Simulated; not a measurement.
An input (plane waves, PAW) for ScGa3 in the AuCu3-type structure that has something wrong with it:

```yaml
crystal:
  lattice:
    - [4.1239977606, 0.0, 0.0]
    - [0.0, 4.1239977606, 0.0]
    - [0.0, 0.0, 4.1239977606]
  atoms:
    - { symbol: Sc, position: [0.0, 0.0, 0.0] }
    - { symbol: Ga, position: [0.0, 0.5, 0.5] }
    - { symbol: Ga, position: [0.5, 0.5, 0.0] }
    - { symbol: Ga, position: [0.5, 0.0, 0.5] }
basis:
  ecutwfc: 420
  ecutrho_ratio: 4
kpoints:
  mp_grid: { grid: [8, 8, 8] }
hamiltonian:
  xc: pbe
  pseudopotentials: { kind: nc }
scf:
  occupations: { method: gaussian, width: 0.05 }
  max_iter: 75
output:
  forces: true
  stress: true
magnetization:
  spin_polarized: true
  spin_orbit: true
```

Launched as:
```sh
dft run input.yaml --threads 2 --pin off --max-ram 2662MiB --backend cpu --events-out ev --progress --plain --runs-dir out
```

What is wrong with it?

Spin-orbit coupling on scalar files. Against the sound input: magnetization: {"spin_polarized": true, "spin_orbit": true}; hamiltonian.pseudopotentials: {"kind": "nc"} (the cap on iterations is only a precaution).

What the program printed:

```
Error: 2 input errors — fix all and re-run
  1. inconsistent input (magnetization.spin_orbit, magnetization.noncollinear): true requires noncollinear: true — spin–orbit coupling acts on 2-spinor wavefunctions; set both flags
  2. inconsistent input (magnetization.spin_orbit, hamiltonian.pseudopotentials.kind): true requires a fully-relativistic hamiltonian.pseudopotentials.kind (nc_fr or paw_fr), or kind: all_electron without datasets and paw, which then solves Dirac's equation on LAPW. paw_fr resolves this project's PAW files (source: dft) by j as it reads them
```

The input was refused before any iteration. Run time: 0.02 s on 2 threads of Arm Neoverse V1, on a shared host, peak memory 0.031 GiB. The run before the change (PBE, 420 eV, 8×8×8 mesh) gave:

```tsv
run	P (GPa)	gap on the mesh (eV)	cell moment (μB)	largest force component (eV/Å)
sound	0.0	metal	–	0.000
```

The start was a prototype's sites filled with these elements; the Crystallography Open Database holds the compound in this structure.
